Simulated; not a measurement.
A relaxed cell of Si is given with its symmetry left out. The cell was found from a structure generator's guess, not taken from experiment.

Level of theory: DFT PBE, scalar-relativistic, plane waves, PAW. Cutoff 420 eV, Γ-centred mesh, Gaussian smearing, no spin polarisation.

```yaml
crystal:
  lattice:
    - [3.87150, 0.00000, 0.00000]
    - [0.00000, 4.04156, 0.00000]
    - [0.00000, 0.00000, 6.94709]
  atoms:
    - { symbol: Si, position: [0.00000, 0.50000, 0.25000] }
    - { symbol: Si, position: [0.00000, 0.50000, 0.75000] }
    - { symbol: Si, position: [0.24882, 0.82535, 0.50000] }
    - { symbol: Si, position: [0.75118, 0.17465, 0.50000] }
    - { symbol: Si, position: [0.75118, 0.82535, 0.00000] }
    - { symbol: Si, position: [0.24882, 0.17465, 0.00000] }
```

Energies count from the standard state of Si at the same level.

Task: Find its symmetry and describe it.

Result: Pccm (No. 49). Conventional cell: a = 3.872 Å, b = 4.042 Å, c = 6.947 Å. Si on a site of symmetry 222 is surrounded by 4 Si at 2.38 Å; Si on a site of symmetry m has 4 Si at 2.38–2.40 Å.

Task: How far does it lie from the standard state of Si?

Result: +0.24 eV/atom. It lies above the standard state, so it could only be metastable.

Task: Is it a metal?

Result: There is no gap on the 10×10×6 mesh, but valence and conduction bands overlap by only 0.28 eV, so at this level it is a semimetal.

The last run used a 10×10×6 mesh (in the run's order of axes) for its 6-atom cell and Gaussian smearing of 0.10 eV. The zero gap may come from the functional, which often closes small gaps. This cell was reached by moving the atoms of another relaxed cell at random and relaxing again, last within the group found; it had no such test of its own.

Wall times with 6 atoms in the input, where recorded: PBE single point, 3.6 s; PBE cell relaxation (2 runs), 24 to 84 s each. They ran on one thread of Arm Neoverse V1. Launch command: `dft run input.yaml --threads 1 --pin off --max-ram 2560MiB --backend cpu --events-out ev --progress --plain --runs-dir out`. Each time covers all that its run computed. The hosts were shared with other jobs. The program was a development build.
